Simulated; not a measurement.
A relaxed cell of Sn2Ge3Te5 is given with its symmetry left out. The cell was found from a structure generator's guess, not taken from experiment.

Method: DFT PBE, scalar-relativistic, plane waves, PAW. Cutoff 420 eV, Γ-centred mesh, Gaussian smearing, no spin polarisation.

```cif
data_structure
_symmetry_space_group_name_H-M 'P 1'
_symmetry_Int_Tables_number 1
_cell_length_a 15.7662
_cell_length_b 15.7662
_cell_length_c 15.7662
_cell_angle_alpha 164.039
_cell_angle_beta 164.039
_cell_angle_gamma 22.647
_cell_volume 296.29
loop_
_atom_site_label
_atom_site_type_symbol
_atom_site_fract_x
_atom_site_fract_y
_atom_site_fract_z
_atom_site_occupancy
Sn1 Sn 0.89955 0.89955 0.00000 1
Sn2 Sn 0.10045 0.10045 0.00000 1
Ge1 Ge 0.70215 0.70215 0.00000 1
Ge2 Ge 0.29785 0.29785 0.00000 1
Ge3 Ge 0.50000 0.50000 0.00000 1
Te1 Te 0.79632 0.79632 0.00000 1
Te2 Te 0.40074 0.40074 0.00000 1
Te3 Te 0.00000 0.00000 0.00000 1
Te4 Te 0.59926 0.59926 0.00000 1
Te5 Te 0.20368 0.20368 0.00000 1
```

Energies over the elements count from the elements' standard structures at the same level, with no fitted energy shifts. The references include grey tin.

Problem. What space group does it have?

Solution. I4/mmm (No. 139), with Sn and Ge ordered on rock salt sites. Conventional cell: a = 4.378 Å, c = 30.919 Å. Sn has 6 Te at 3.10–3.19 Å; Ge on a site of symmetry 4mm has 1 Te at 2.91 Å and 5 Te at 3.10–3.18 Å; Ge on a site of symmetry 4/mmm is surrounded by 6 Te at 3.07–3.10 Å; around Te on a site of symmetry 4mm lie 1 Ge at 2.91 Å, 4 Ge at 3.10 Å and 1 Sn at 3.19 Å; 2 more sites not described.

Problem. What is its formation energy per atom?

Solution. −0.134 eV/atom. It lies below the elements, which doesn't yet make it stable against other compounds or structures.

Problem. Is it a metal?

Solution. No, the gap on the 12×12×12 mesh is 0.18 eV.

The last run used a 12×12×12 mesh for its 10-atom cell and Gaussian smearing of 0.01 eV. These runs have no spin–orbit coupling, which can matter for Te. Kohn–Sham gaps at this level usually fall short of measured ones. The missing spin–orbit coupling can work the other way here. The reference form of Te is held partly by dispersion forces, which this level lacks. Small gaps are read on the mesh alone, and bands can cross between its points. A structure relaxed within its symmetry needn't be a true minimum.

Wall-clock times with 10 atoms in the input, where recorded: PBE single point, 11 s; PBE cell relaxation (2 runs), 80 s to 5.6 min each. They ran on 4 threads of AMD EPYC 7R43 (Zen 3). Launch command: `dft run input.yaml --threads 4 --pin off --max-ram 8192MiB --backend cpu --events-out ev --progress --plain --runs-dir out`. This isn't a like-for-like benchmark. The hosts were shared, and the program was a development build.
